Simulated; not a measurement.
The calculation used an electronic-structure code, DFT PBE, scalar-relativistic, plane waves, PAW, and for the lanthanide a 4f-in-core norm-conserving potential. All cells share a 690 eV cutoff and Γ-centred k meshes spaced about 0.3 Å⁻¹ or finer (0.25 for metals, 2π included). No spin polarisation in the final relaxations.

All energies are static (0 K, no zero-point motion). All come from trial cells, and lower structures may exist.

**Question.** Which of these relaxed structures of TmHOs is the lowest in energy?
1. Space group P4/mmm (No. 123), tetragonal, a = 3.409 Å, c = 3.551 Å. Tm has 4 H at 2.41 Å, 8 Os at 2.99 Å and 6 Tm at 3.41–3.55 Å; around H lie 2 Os at 1.78 Å and 4 Tm at 2.41 Å; around Os lie 2 H at 1.78 Å and 8 Tm at 2.99 Å.
2. Space group P4/nmm (No. 129), tetragonal, a = 3.613 Å, c = 7.366 Å. Tm has 4 H at 2.24 Å, 4 Os at 2.97 Å and 8 Tm at 3.61–3.68 Å; H has 4 Tm at 2.24 Å and 4 H at 2.56 Å; Os is surrounded by 4 Os at 2.56 Å and 4 Tm at 2.97 Å.

**Answer.** 1. It has space group P4/mmm (No. 123); the next, 2, with space group P4/nmm (No. 129), lies 140 meV/atom higher. Counting H atoms around Os and Tm (those within 1.25 times the shortest such distance or 1.15 times the sum of covalent radii; a plus sign parts nearer from farther groups; the shortest distance is added where it is long for a bond), the lowest has Tm 4, Os 2 and the next has Tm 4, Os 2+8 from 3.7 Å.

These runs have no spin–orbit coupling, which can matter for Os. With hydrogen, zero-point motion can shift such differences by 10 meV/atom or more. With atoms moved at random, P4/mmm came back. Without a clear test, and held by symmetry: P4/nmm. Some candidate types were left out of the draw beforehand, so a known form may be missing.

The lanthanide is trivalent by construction, without f bands, f moments or other valences.

Timing: 4 of the runs behind this (PBE cell relaxation; inputs of 3 to 6 atoms) needed 50 s to 3 min of wall time each, on one thread of Intel Xeon at 2.5 GHz (Skylake/Cascade Lake). Launch command: `dft run input.yaml --threads 1 --pin off --max-ram 2816MiB --backend cpu --events-out ev --progress --plain --runs-dir out`. The hosts were shared, so the times are rough. The program was a development build.
